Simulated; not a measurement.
An ordered 8-atom cell of LaYN2 on the wurtzite lattice, 8 atoms and 64 valence electrons in a cell of about 156 Å³, was run 8 times in a plane-wave code, each time on 4 threads of Arm Neoverse V1 (shared host).

```csv
run,k mesh,irreducible k,cutoff (eV),plane waves,bands,SCF iterations,wall time,peak host memory (GiB)
"relaxation, PBE",6×4×4,36,420,3101,40,104,110 s,0.62
"relaxation, r2SCAN",6×4×4,36,500,3959,40,74,?,?
"bands, PBE",6×4×6,48,420,3041,38,8,?,?
"single point, r2SCAN",6×4×6,48,500,3959,38,8,?,?
"single point, HSE06",4×2×4,18,420,3041,38,21,2.4 min,2.8
"single point, PBE+SOC",6×4×6,48,420,3041,76,10,88 s,2
"field response, r2SCAN",6×4×4,52,500,3959,40,16,?,?
"single point, PBE0",4×2×4,18,420,3041,38,22,2.8 min,2.8
```

Question: What time and memory did the runs marked ? need?

Answer:
```
                   run  wall time  peak host memory (GiB)
field response, r2SCAN    3.5 min                     2.9
            bands, PBE       21 s                    0.71
  single point, r2SCAN       23 s                    0.83
    relaxation, r2SCAN      2 min                    0.85
```

Only the levels marked +SOC include spin-orbit coupling.
